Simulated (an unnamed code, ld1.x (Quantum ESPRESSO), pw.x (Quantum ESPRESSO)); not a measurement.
**Ca (Z = 20): does the ultrasoft potential hold in the solid?**

* Element: Ca (Z = 20)
* Generator: ld1.x (Quantum ESPRESSO) 7.5
* Type: ultrasoft
* Functional: PBE
* Relativity: scalar-relativistic
* Frozen core: [Ne]
* Valence charge: 10
* Reference configuration: 3s2 3p6 3d0 4s0 4p0 (charge +2)
* Partial waves: 3s (bound): rcut 1.50, rcutus 1.80 bohr; 4s (bound, empty): rcut 1.50, rcutus 1.80 bohr; 3p (bound): rcut 1.65, rcutus 1.75 bohr; 4p (bound, empty): rcut 1.65, rcutus 1.75 bohr; 3d (bound, empty): rcut 2.15, rcutus 2.90 bohr; 3d channel at 0.85 Ry: rcut 2.15, rcutus 2.90 bohr
* Local potential: all-electron potential smoothed inside 2.50 bohr (lloc = -1)
* Core correction: Bessel-smoothed model core inside 2.04 bohr
* Augmentation charge: PSQ, radius 1.50 bohr

Atomic tests: cutoffs needed: 25 Ry and 45 Ry (the cutoffs (Ry, on a coarse ladder) from which the occupation-weighted sum of valence levels, in a spherical-Bessel basis at the reference potential, stays within 10 and 1 mRy of its value at 400 Ry); ghost test: no extra level below or beside the all-electron valence levels (s, p, d, f tested) (spherical-Bessel basis up to 400 Ry, 20 bohr box); largest excitation error: -29 meV (all-electron minus pseudo) for 3s1 3p6 3d0 4s2 4p0, out of 7 test configurations.

Crystal test: bcc Ca in pw.x 7.5, no spin, 11³ k-points, Fermi–Dirac smearing 0.01 Ry, cutoffs 55/440 Ry. The reference is all-electron LAPW (unnamed code) with the same functional, mesh and smearing; V0 and B0 come from Birch–Murnaghan fits to the pressures at five volumes. Errors are pseudo minus all-electron; Δ is the rms difference of the E(V) curves that follow from these fits, minima aligned, over ±6 % about the mean V0. Mesh and smearing are coarse, so the numbers serve the comparison and aren't converged zero-temperature values; the lattice is a test structure that the element need not adopt.

```csv
V (Å³/atom),P all-electron (GPa),P pseudo (GPa)
40.073,0.96,1.65
41.127,0.46,1.10
42.182,0.00,0.60
43.237,-0.40,0.14
44.291,-0.77,-0.27
```

All-electron: a0 = 4.386 Å (V0 = 42.19 Å³/atom), B0 = 17.2 GPa.

Pseudopotential: mean pressure error (GPa): +0.60; a0 (Å): 4.434; a0 error (%): +1.10; B0 error (%): +0.9; Δ (meV/atom): 5.3. This is a poor potential for the solid.

At the middle volume, how do free energy and pressure move when the wave cutoff is lowered (ecutrho held at 440 Ry)?

```tsv
cutoff (Ry)	shift of F (meV/atom)	shift of P (GPa)
25	+144.3	-2.65
33	+43.1	-0.23
44	+7.1	-0.20
```

The run at the middle volume (56 k-points, 11 iterations) took about 32 s on one core of a shared host (Neoverse-V1, 32 threads, 247 GiB, load 10).
